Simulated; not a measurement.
Theory: DFT PBE, scalar-relativistic, plane waves, PAW. Settings: cutoff 420 eV, Γ-centred meshes spaced at most about 0.3 Å⁻¹, and about 0.25 Å⁻¹ or finer for metals (2π included), Gaussian smearing. No spin polarisation.

Temperature and zero-point effects are left out.

Two forms of Zr₃C were relaxed alike.

1. Space group I4/mmm (No. 139), tetragonal, a = 3.939 Å, c = 9.143 Å. Zr on a site of symmetry -4m2 is surrounded by 4 Zr at 2.79 Å, 4 C at 3.02 Å and 4 Zr at 3.02 Å; around Zr on a site of symmetry 4/mmm lie 4 C at 2.79 Å and 8 Zr at 3.02 Å; C is surrounded by 4 Zr at 2.79 Å and 8 Zr at 3.02 Å.

2. Space group P6_3/mmc (No. 194), hexagonal, a = 4.676 Å, c = 7.308 Å. Zr on a site of symmetry -6m2 is surrounded by 3 C at 2.70 Å, 6 Zr at 3.03 Å and 8 Zr at 3.53–3.65 Å; Zr on a site of symmetry 3m is surrounded by 1 C at 2.27 Å, 4 Zr at 2.77–2.84 Å, 3 Zr at 3.03 Å, 3 C at 3.03 Å and 3 Zr at 3.53 Å; C is surrounded by 2 Zr at 2.27 Å and 3 Zr at 2.70 Å.

Problem. Which form is favoured at zero pressure, and by what margin per atom?

Solution. Cell 2 is lower, by 0.35 eV/atom. Cell 1 has the TiAl3 (D0_22) type, space group I4/mmm (No. 139), 17.7 Å³/atom and no gap on its mesh; cell 2 has space group P6_3/mmc (No. 194), 17.3 Å³/atom and no gap. Counting Zr atoms around C (those within 1.25 times the shortest such distance or 1.15 times the sum of covalent radii, 1.27 where that leaves under three; a plus sign parts nearer from farther groups), cell 1 has C 12 and cell 2 has C 2+3. Even the lower one lies +0.41 eV/atom against the reference forms of the elements (uncorrected), so neither is stable at this level. Both come from invented guesses.

Cells relaxed within their symmetry can be saddle points.
